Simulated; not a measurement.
# Dielectric response of BN (10-10) films

How well do thin wurtzite BN (10-10) films screen a perpendicular field?

Main program and level: unnamed code; plane-wave DFT, PBE, built-in PAW (set soft_1); PAW set soft_1, in the first sound run; inputs show where later runs differ.

This is a report of a sequence of runs, with the program logs left out and the cost of each run kept.

### 1. Starting point

The cell holds 12 atoms: 6 B and 6 N. Cell: a = 2.550 Å, b = 4.220 Å, c = 23.153 Å, α = 90.0°, β = 90.0°, γ = 90.0°. It derives from BN (wurtzite BN). Vacuum lies along c.

Coordinates:

```xyz
12
Lattice="2.5500 0.0000 0.0000 0.0000 4.2200 0.0000 0.0000 0.0000 23.1529" Properties=species:S:1:pos:R:3
B     0.0000    0.0000    9.0000
N     0.0000    1.5825    9.0000
B     1.2750    2.1100    9.7361
N     1.2750    3.6925    9.7361
B     1.2750    0.0000   11.2084
N     1.2750    1.5825   11.2084
B     0.0000    2.1100   11.9445
N     0.0000    3.6925   11.9445
B     0.0000    0.0000   13.4167
N     0.0000    1.5825   13.4167
B     1.2750    2.1100   14.1529
N     1.2750    3.6925   14.1529
```

### 2. Relaxation, 12 atoms, units 3

The structure is relaxed first, because levels and dipoles at a surface follow the positions of the outer atoms.

input.yaml reads:

```yaml
crystal:
  lattice:
    - [2.55, 0.0, 0.0]
    - [0.0, 4.22, 0.0]
    - [0.0, 0.0, 23.1528511525]
  atoms:
    - { symbol: B, position: [0.0, 0.0, 0.3887210236] }
    - { symbol: "N", position: [0.0, 0.375, 0.3887210236] }
    - { symbol: B, position: [0.5, 0.5, 0.4205150169] }
    - { symbol: "N", position: [0.5, 0.875, 0.4205150169] }
    - { symbol: B, position: [0.5, 0.0, 0.4841030034] }
    - { symbol: "N", position: [0.5, 0.375, 0.4841030034] }
    - { symbol: B, position: [0.0, 0.5, 0.5158969966] }
    - { symbol: "N", position: [0.0, 0.875, 0.5158969966] }
    - { symbol: B, position: [0.0, 0.0, 0.5794849831] }
    - { symbol: "N", position: [0.0, 0.375, 0.5794849831] }
    - { symbol: B, position: [0.5, 0.5, 0.6112789764] }
    - { symbol: "N", position: [0.5, 0.875, 0.6112789764] }
kpoints:
  mp_grid: { grid: [10, 6, 1] }
hamiltonian:
  xc: pbe
  pseudopotentials: { kind: paw, paw: { folder: soft_1 } }
scf:
  occupations: { method: fixed }
  convergence: { dr2_threshold: 1.0e-09 }
efield:
  axis: 3
  dipole_correction: true
  ramp_position: 0.97
  ramp_width: 0.06
relax:
  f_tol: 0.003
  max_steps: 100
output:
  write_potential: true
  write_density: true
  volumetric_format: npy
```

Started as:

```console
> dft run input.yaml --threads 4 --pin off --max-ram 8192MiB --backend cpu --events-out ev --progress --plain --runs-dir out
```

The job ended after 32 s (4 threads of Arm Neoverse V2, shared host; peak memory 0.54 GiB).

The steps of the relaxation:

```tsv
step	energy less that of the first step (eV)	largest force component (eV/Å)
1	0.0000	4.4094
2	-1.9507	2.6914
3	-2.5452	1.1914
4	-2.6926	0.3599
5	-2.7177	0.2247
6	-2.7198	0.1674
7	-2.7217	0.0289
8	-2.7217	0.0051
9	-2.7217	0.0017
```

The run keeps the 2 symmetry operations that the program found, so distortions that break them were not tested.

The atoms that moved most (Å):

```tsv
atom	dx	dy	dz	length
B11	0.000	0.119	-0.208	0.240
B1	0.000	0.119	0.208	0.240
B9	0.000	-0.015	0.163	0.164
B3	0.000	-0.015	-0.163	0.164
N4	0.000	-0.036	-0.142	0.147
N10	0.000	-0.036	0.142	0.147
N2	0.000	-0.076	0.042	0.087
N12	0.000	-0.076	-0.042	0.087
```

The relaxed structure:

```cif
data_structure
_symmetry_space_group_name_H-M 'P 1'
_symmetry_Int_Tables_number 1
_cell_length_a 2.5500
_cell_length_b 4.2200
_cell_length_c 23.1529
_cell_angle_alpha 90.000
_cell_angle_beta 90.000
_cell_angle_gamma 90.000
_cell_volume 249.15
loop_
_atom_site_label
_atom_site_type_symbol
_atom_site_fract_x
_atom_site_fract_y
_atom_site_fract_z
_atom_site_occupancy
B1 B 0.00000 0.02815 0.39771 1
N2 N 0.00000 0.35688 0.39052 1
B3 B 0.50000 0.49641 0.41347 1
N4 N 0.50000 0.86653 0.41437 1
B5 B 0.50000 0.00465 0.48648 1
N6 N 0.50000 0.37238 0.48570 1
B7 B 0.00000 0.50465 0.51352 1
N8 N 0.00000 0.87238 0.51430 1
B9 B 0.00000 0.99641 0.58653 1
N10 N 0.00000 0.36653 0.58563 1
B11 B 0.50000 0.52815 0.60229 1
N12 N 0.50000 0.85688 0.60948 1
```

Read from the output:

| Quantity | Value |
| --- | --- |
| gap on the k-mesh | 3.638 eV |
| dipole along the normal | 4.68e-7 e·Å |
| ionisation energy, upper face | 6.074 eV |
| electron affinity, upper face | 2.437 eV |

Running mean over 2.208 Å of the planar mean; the ramp of the sawtooth is left out. The electron's electrostatic potential energy less the highest filled level by z:

```tsv
z (Å)	electron's electrostatic potential energy less the highest filled level (eV)
3.5	6.07
4.0	6.07
4.5	6.07
5.0	6.07
5.5	6.07
6.0	6.06
6.5	6.03
7.0	5.85
7.5	4.95
8.0	1.67
8.5	-3.45
9.0	-6.91
9.5	-8.02
10.0	-8.54
10.5	-8.25
11.0	-7.99
11.5	-8.29
12.0	-8.09
12.5	-8.11
13.0	-8.53
13.5	-8.21
14.0	-7.41
14.5	-4.80
15.0	0.147
15.5	4.26
16.0	5.72
16.5	6.00
17.0	6.06
17.5	6.07
18.0	6.07
18.5	6.07
19.0	6.07
19.5	6.07
20.0	6.07
```

The relaxation took 9 steps and lowered the energy by 2.7 eV; the largest force on the free atoms ends at 0.0017 eV/Å.

The gap is 3.64 eV, with the valence edge 6.07 eV and the conduction edge 2.44 eV under the upper vacuum level.

### 3. The relaxed film, single point, 12 atoms, units 3

The film was relaxed beforehand; a single point on the relaxed positions gives its levels and potential.

input.yaml, the sections that differ from step 2:

```yaml
crystal:
  lattice:
    - [2.55, 0.0, 0.0]
    - [0.0, 4.22, 0.0]
    - [0.0, 0.0, 23.1528511525]
  atoms:
    - { symbol: B, position: [0.0, 0.0281514927, 0.397713675] }
    - { symbol: "N", position: [0.0, 0.3568771621, 0.3905171007] }
    - { symbol: B, position: [0.5, 0.4964086664, 0.4134689516] }
    - { symbol: "N", position: [0.5, 0.8665338803, 0.4143667652] }
    - { symbol: B, position: [0.5, 0.0046485681, 0.4864843022] }
    - { symbol: "N", position: [0.5, 0.3723801931, 0.4857043164] }
    - { symbol: B, position: [0.0, 0.5046485716, 0.5135156978] }
    - { symbol: "N", position: [0.0, 0.8723801891, 0.5142956812] }
    - { symbol: B, position: [0.0, -0.0035913187, 0.5865310514] }
    - { symbol: "N", position: [0.0, 0.366533904, 0.5856332328] }
    - { symbol: B, position: [0.5, 0.5281515182, 0.6022863247] }
    - { symbol: "N", position: [0.5, 0.8568771731, 0.6094829011] }
output:
  eigenvalues: true
  write_potential: true
  write_density: true
  volumetric_format: npy
# kpoints, hamiltonian, scf, efield: as in step 2
# relax: removed
```

Wall time 6.7 s (4 threads); peak memory 0.6 GiB.

Read from the output:

```yaml
dipole_along_the_normal: -3.52e-6 e·Å
```

Running mean over 2.208 Å of the planar mean; the ramp of the sawtooth is left out. The electron's electrostatic potential energy less the highest filled level by z:

(Unchanged from step 2.)

The gap is 3.64 eV, with the valence edge 6.07 eV and the conduction edge 2.44 eV under the upper vacuum level.

### 4. Atoms held, 12 atoms, units 3, field 0.1 V/Å

A sawtooth potential applies the field, turning back in the middle of the vacuum. With the dipole correction the typed value is the field outside the slab. The induced dipole is small, so the SCF threshold is tight.

Changes to input.yaml since step 3:

```diff
@@ -25,3 +25,3 @@
   occupations: { method: fixed }
-  convergence: { dr2_threshold: 1.0e-09 }
+  convergence: { dr2_threshold: 1.0e-10 }
 efield:
@@ -29,6 +29,6 @@
   dipole_correction: true
-  ramp_position: 0.97
-  ramp_width: 0.06
+  ramp_position: 0.9295
+  ramp_width: 0.1409
+  amplitude: 0.1
 output:
-  eigenvalues: true
   write_potential: true
```

Elapsed: 7.1 s, on 4 threads; peak memory 0.58 GiB; 28 s of CPU time.

This step gave:

| Item | Value |
| --- | --- |
| gap on the k-mesh | 3.593 eV |
| dipole along the normal | 0.03581 e·Å |

The dipole is 0.0358 e·Å, and the gap on the mesh 3.593 eV.

### 5. Atoms held, 12 atoms, units 3, field -0.1 V/Å

Changes to input.yaml since step 4:

```diff
@@ -31,3 +31,3 @@
   ramp_width: 0.1409
-  amplitude: 0.1
+  amplitude: -0.1
 output:
```

It took 7 s on 4 threads; peak memory 0.57 GiB; 27 s of CPU time.

The dipole is -0.0358 e·Å, and the gap on the mesh 3.593 eV.

### 6. Response with the atoms held, 12 atoms, units 3

This step: plane-wave DFT, PBE, built-in PAW (set soft_1); response to a field along the normal, atoms held; PAW set soft_1.

The two fields give this film's response with the atoms held: the electronic part.

This step gave:

| Item | Value |
| --- | --- |
| equivalent conductor thickness p/(ε₀AE) | 6.022 Å |
| distance between the outer atoms | 5.070 Å |
| thickness | 6.625 Å |

Local field over the applied field, running mean. From the potentials at -0.1 and 0.1 V/Å; running mean over 2.208 Å, taken twice. Table of local field over applied field by z:

```tsv
z (Å)	local field over applied field
4.5	0.999
5.0	0.996
5.5	0.989
6.0	0.969
6.5	0.926
7.0	0.846
7.5	0.727
8.0	0.581
8.5	0.432
9.0	0.308
9.5	0.226
10.0	0.183
10.5	0.170
11.0	0.169
11.5	0.169
12.0	0.169
12.5	0.169
13.0	0.177
13.5	0.209
14.0	0.278
14.5	0.390
15.0	0.534
15.5	0.685
16.0	0.814
16.5	0.906
17.0	0.959
17.5	0.984
18.0	0.994
18.5	0.998
19.0	0.999
```

Electrons, planar mean, per unit field. The induced electron density by z:

```tsv
z (Å)	induced electron density (e/Å³ per V/Å)
4.5	2.6e-6
5.0	8.6e-6
5.5	2.7e-5
6.0	8.4e-5
6.5	2.4e-4
7.0	6.5e-4
7.5	0.00157
8.0	0.00304
8.5	0.00312
9.0	0.00168
9.5	-0.00123
10.0	-4.9e-4
10.5	-1.1e-4
11.0	6.0e-4
11.5	8.3e-4
12.0	-0.00158
12.5	1.2e-5
13.0	3.9e-4
13.5	0.00134
14.0	-0.00129
14.5	-0.00247
15.0	-0.00338
15.5	-0.00199
16.0	-8.6e-4
16.5	-3.3e-4
17.0	-1.2e-4
17.5	-3.8e-5
18.0	-1.2e-5
18.5	-3.7e-6
19.0	-1.1e-6
```

By hand: between -0.1 and 0.1 V/Å the dipole changes by 0.07163 e·Å, a slope of 0.3581 e·Å²/V. A perfect conductor of thickness t has p = ε₀AEt, so t = 180.95 × 0.3581 / 10.761 = 6.02 Å (e/ε₀ = 180.95 V·Å, A in Å²).

The induced dipole is that of a conductor 6.02 Å thick.

### 7. Relaxing in the field, 12 atoms, field 0.05 V/Å

This step: plane-wave DFT, PBE, built-in PAW (set soft_1); PAW set soft_1.

Now the atoms may follow the field. A weak field makes forces of meV/Å to tens of meV/Å, so the force tolerance is set well below the usual one.

Changes to input.yaml since step 5:

```diff
@@ -29,5 +29,8 @@
   dipole_correction: true
-  ramp_position: 0.9295
-  ramp_width: 0.1409
-  amplitude: -0.1
+  ramp_position: 0.97
+  ramp_width: 0.06
+  amplitude: 0.05
+relax:
+  f_tol: 0.0006
+  max_steps: 70
 output:
```

The job ended after 19 s (4 threads; peak memory 0.53 GiB).

No atom moved by 0.005 Å in the relaxation.

Read from the output:

```
gap on the k-mesh       : 3.629 eV
dipole along the normal : 0.01997 e·Å
```

The relaxation took 6 steps and lowered the energy by 5.2e-5 eV; the largest force on the free atoms ends at 1.1e-4 eV/Å.

The dipole is 0.0200 e·Å, and the gap on the mesh 3.629 eV.

### 8. Relaxing in the field, 12 atoms, field -0.05 V/Å

The opposite sign, again from the field-free geometry; the difference of the two cancels what relaxes without a field.

Changes to input.yaml since step 7:

```diff
@@ -31,3 +31,3 @@
   ramp_width: 0.06
-  amplitude: 0.05
+  amplitude: -0.05
 relax:
```

Run time: 19 s. Hardware: 4 threads; peak memory 0.52 GiB.

Hardly anything moved in the relaxation; the energy changed by under 0.2 meV an atom.

The relaxation took 6 steps and lowered the energy by 5.2e-5 eV; the largest force on the free atoms ends at 1.1e-4 eV/Å.

The dipole is -0.0200 e·Å, and the gap on the mesh 3.629 eV.

### 9. Response with the atoms relaxed, 12 atoms, units 3

This step: plane-wave DFT, PBE, built-in PAW (set soft_1); response to a field along the normal, atoms relaxed; PAW set soft_1.

The two relaxed runs give the static response.

This step gave:

```
equivalent conductor thickness p/(ε₀AE) : 6.715 Å
```

Local field over the applied field, running mean. From the potentials at -0.05 and 0.05 V/Å; running mean over 2.208 Å, taken twice. Local field over applied field against z:

z (Å), local field over applied field and a bar:
```
     4.05      1.000 ##############################
     4.49      0.999 ##############################
     4.92      0.997 ##############################
     5.21      0.994 ##############################
     5.64      0.986 ##############################
     6.08      0.966 #############################
     6.51      0.925 ############################
     6.95      0.858 ##########################
     7.24      0.795 ########################
     7.67      0.671 ####################
     8.10      0.523 ###############
     8.54      0.373 ##########
     8.97      0.237 ######
     9.41      0.133 ###
     9.70      0.088 #
    10.13      0.054 
    10.56      0.046 
    11.00      0.053 
    11.43      0.058 
    11.72      0.058 
    12.16      0.053 
    12.59      0.046 
    13.02      0.054 
    13.46      0.088 #
    13.75      0.133 ###
    14.18      0.237 ######
    14.62      0.373 ##########
    15.05      0.523 ###############
    15.48      0.671 ####################
    15.92      0.795 ########################
    16.21      0.858 ##########################
    16.64      0.925 ############################
    17.08      0.966 #############################
    17.51      0.986 ##############################
    17.94      0.994 ##############################
    18.23      0.997 ##############################
    18.67      0.999 ##############################
    19.10      1.000 ##############################
```

The induced dipole is that of a conductor 6.71 Å thick.

### 10. Relaxing the film, 16 atoms, units 4

This step: plane-wave DFT, PBE, built-in PAW (set soft_1); PAW set soft_1.

System of this step: BN (10-10), 4 units. The cell holds 16 atoms: 8 B and 8 N. Its edges and angles: a = 2.550 Å, b = 4.220 Å, c = 25.361 Å, α = 90.0°, β = 90.0°, γ = 90.0°. It derives from BN (wurtzite BN). Vacuum lies along c.

The next thickness, treated alike, so that differences show the interior and the faces cancel.

input.yaml reads:

```yaml
crystal:
  lattice:
    - [2.55, 0.0, 0.0]
    - [0.0, 4.22, 0.0]
    - [0.0, 0.0, 25.3612159322]
  atoms:
    - { symbol: B, position: [0.0, 0.0, 0.3548725749] }
    - { symbol: "N", position: [0.0, 0.375, 0.3548725749] }
    - { symbol: B, position: [0.5, 0.5, 0.3838980599] }
    - { symbol: "N", position: [0.5, 0.875, 0.3838980599] }
    - { symbol: B, position: [0.5, 0.0, 0.44194903] }
    - { symbol: "N", position: [0.5, 0.375, 0.44194903] }
    - { symbol: B, position: [0.0, 0.5, 0.470974515] }
    - { symbol: "N", position: [0.0, 0.875, 0.470974515] }
    - { symbol: B, position: [0.0, 0.0, 0.529025485] }
    - { symbol: "N", position: [0.0, 0.375, 0.529025485] }
    - { symbol: B, position: [0.5, 0.5, 0.55805097] }
    - { symbol: "N", position: [0.5, 0.875, 0.55805097] }
    - { symbol: B, position: [0.5, 0.0, 0.6161019401] }
    - { symbol: "N", position: [0.5, 0.375, 0.6161019401] }
    - { symbol: B, position: [0.0, 0.5, 0.6451274251] }
    - { symbol: "N", position: [0.0, 0.875, 0.6451274251] }
kpoints:
  mp_grid: { grid: [10, 6, 1] }
hamiltonian:
  xc: pbe
  pseudopotentials: { kind: paw, paw: { folder: soft_1 } }
scf:
  occupations: { method: fixed }
  convergence: { dr2_threshold: 1.0e-09 }
efield:
  axis: 3
  dipole_correction: true
  ramp_position: 0.97
  ramp_width: 0.06
relax:
  f_tol: 0.003
  max_steps: 100
output:
  write_potential: true
  write_density: true
  volumetric_format: npy
```

Elapsed: 46 s, on 4 threads; peak memory 0.64 GiB.

Step by step:

```tsv
step	energy less that of the first step (eV)	largest force component (eV/Å)
1	0.0000	4.4437
2	-1.9484	2.7161
3	-2.5117	0.9603
4	-2.6138	0.6202
5	-2.6342	0.1371
6	-2.6359	0.0296
7	-2.6360	0.0090
8	-2.6360	0.0014
```

Forces are held to the 2 operations that the program found; a distortion that breaks them can't arise in this run.

The atoms that moved most (Å):

```tsv
atom	dx	dy	dz	length
B15	0.000	0.125	-0.218	0.252
B1	0.000	0.125	0.218	0.252
B3	0.000	-0.026	-0.119	0.122
B13	0.000	-0.026	0.119	0.122
N4	0.000	-0.030	-0.105	0.109
N14	0.000	-0.030	0.105	0.109
N16	0.000	-0.075	-0.050	0.090
N2	0.000	-0.075	0.050	0.090
```

The relaxed structure:

```xyz
16
Lattice="2.5500 0.0000 0.0000 0.0000 4.2200 0.0000 0.0000 0.0000 25.3612" Properties=species:S:1:pos:R:3
B     0.0000    0.1249    9.2184
N     0.0000    1.5076    9.0497
B     1.2750    2.0843    9.6169
N     1.2750    3.6620    9.6314
B     1.2750    0.0201   11.2323
N     1.2750    1.5781   11.2224
B     0.0000    2.1047   11.9297
N     0.0000    3.6884   11.9230
B     0.0000   -0.0053   13.4315
N     0.0000    1.5784   13.4382
B     1.2750    2.1301   14.1289
N     1.2750    3.6881   14.1389
B     1.2750   -0.0257   15.7443
N     1.2750    1.5520   15.7299
B     0.0000    2.2349   16.1428
N     0.0000    3.6176   16.3115
```

The relaxation took 8 steps and lowered the energy by 2.6 eV; the largest force on the free atoms ends at 0.0014 eV/Å.

The gap is 3.77 eV, with the valence edge 6.33 eV and the conduction edge 2.56 eV under the upper vacuum level.

### 11. Single point on the relaxed film, 16 atoms, units 4

input.yaml reads:

```yaml
crystal:
  lattice:
    - [2.55, 0.0, 0.0]
    - [0.0, 4.22, 0.0]
    - [0.0, 0.0, 25.3612159322]
  atoms:
    - { symbol: B, position: [0.0, 0.0295900684, 0.3634855901] }
    - { symbol: "N", position: [0.0, 0.3572403887, 0.3568337946] }
    - { symbol: B, position: [0.5, 0.4939084476, 0.3791971555] }
    - { symbol: "N", position: [0.5, 0.8677732577, 0.3797671472] }
    - { symbol: B, position: [0.5, 0.0047663879, 0.442892269] }
    - { symbol: "N", position: [0.5, 0.3739477113, 0.4425009028] }
    - { symbol: B, position: [0.0, 0.4987418925, 0.4703911504] }
    - { symbol: "N", position: [0.0, 0.8740318508, 0.4701288179] }
    - { symbol: B, position: [0.0, -0.0012581076, 0.5296088496] }
    - { symbol: "N", position: [0.0, 0.3740318501, 0.5298711824] }
    - { symbol: B, position: [0.5, 0.504766387, 0.557107731] }
    - { symbol: "N", position: [0.5, 0.8739477111, 0.5574990976] }
    - { symbol: B, position: [0.5, -0.0060915543, 0.620802844] }
    - { symbol: "N", position: [0.5, 0.3677732558, 0.6202328527] }
    - { symbol: B, position: [0.0, 0.5295900662, 0.6365144097] }
    - { symbol: "N", position: [0.0, 0.8572403869, 0.6431662054] }
kpoints:
  mp_grid: { grid: [10, 6, 1] }
hamiltonian:
  xc: pbe
  pseudopotentials: { kind: paw, paw: { folder: soft_1 } }
scf:
  occupations: { method: fixed }
  convergence: { dr2_threshold: 1.0e-09 }
efield:
  axis: 3
  dipole_correction: true
  ramp_position: 0.97
  ramp_width: 0.06
output:
  eigenvalues: true
  write_potential: true
  write_density: true
  volumetric_format: npy
  elf: true
```

Run time: 11 s. Hardware: 4 threads; peak memory 0.73 GiB.

The gap is 3.77 eV, with the valence edge 6.33 eV and the conduction edge 2.56 eV under the upper vacuum level.

### 12. Atoms held, 16 atoms, units 4, field 0.1 V/Å

Changes to input.yaml since step 11:

```diff
@@ -29,3 +29,3 @@
   occupations: { method: fixed }
-  convergence: { dr2_threshold: 1.0e-09 }
+  convergence: { dr2_threshold: 1.0e-10 }
 efield:
@@ -33,6 +33,6 @@
   dipole_correction: true
-  ramp_position: 0.97
-  ramp_width: 0.06
+  ramp_position: 0.9353
+  ramp_width: 0.1293
+  amplitude: 0.1
 output:
-  eigenvalues: true
   write_potential: true
@@ -40,2 +40 @@
   volumetric_format: npy
-  elf: true
```

Run time: 12 s. Hardware: 4 threads; peak memory 0.72 GiB; 47 s of CPU time.

The dipole is 0.0457 e·Å, and the gap on the mesh 3.697 eV.

### 13. Atoms held, 16 atoms, units 4, field -0.1 V/Å

Changes to input.yaml since step 12:

```diff
@@ -35,3 +35,3 @@
   ramp_width: 0.1293
-  amplitude: 0.1
+  amplitude: -0.1
 output:
```

It took 12 s on 4 threads; peak memory 0.69 GiB; 47 s of CPU time.

The dipole is -0.0457 e·Å, and the gap on the mesh 3.697 eV.

(Part 1 of 3 ends here.)

[Long decimals in the printed logs are rounded to 6 places.]

[Logs are printed without paths, hosts, clocks, repeated set-up lines and the standing remarks that a program may print on its own settings, such as how far it seeks lower states.]

[Hosts, paths, dates, database ids (printed as entryN), source tags and the programs' standing remarks are cut or masked in the printed files.]

[Maps of the electrostatic potential energy from the program leave out the sawtooth potential of an applied field or a dipole correction, so their vacuum need not be flat; planar profiles and work functions include it.]
